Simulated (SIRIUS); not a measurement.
TePd: single point with PBE

The system is TePd.

```
CELL_PARAMETERS angstrom
4.03477 0.00000 0.00000
-2.01739 3.49422 0.00000
0.00000 0.00000 3.93774
ATOMIC_POSITIONS crystal
Pd 0.00000 0.00000 0.00000
Te 0.66667 0.33333 0.50000
```

Measurements of this composition are mostly on another form, of space group No. 194.

```json
{"Program": "SIRIUS 7.10.0", "Task": "single point", "Functional": "PBE", "Potentials or basis": "PseudoDojo 0.4.1 PBE standard (scalar relativistic)", "Cutoff": "1127 eV", "Density cutoff": "4507 eV", "k mesh": "8 × 8 × 7", "Occupations": "fermi-dirac, width 0.05 eV", "Spin": "no spin polarisation", "Libxc names": "[\"XC_GGA_X_PBE\", \"XC_GGA_C_PBE\"]", "Energy tol": "1e-08 Ha", "Density tol": "1e-06", "Mixer": "anderson", "Mixing beta": "0.7", "Max scf": "100", "Radial cutoff for the potentials' integrals": "6.5 bohr"}
```

```yaml
Pressure: -11.1 GPa
Band_gap_on_the_k_mesh: none (metal or under the smearing width)
```

Stress tensor (GPa, compression positive):
```
 -9.47   0.00   0.00
  0.00  -9.47   0.00
  0.00   0.00 -14.34
```

Run time: 120 s on 1 thread of Arm Neoverse V1, on a shared host, peak memory 0.53 GiB.

Caveat: this set's palladium file may shift the pressure by some GPa. Spin-orbit coupling is left out, which matters for the levels of Te.
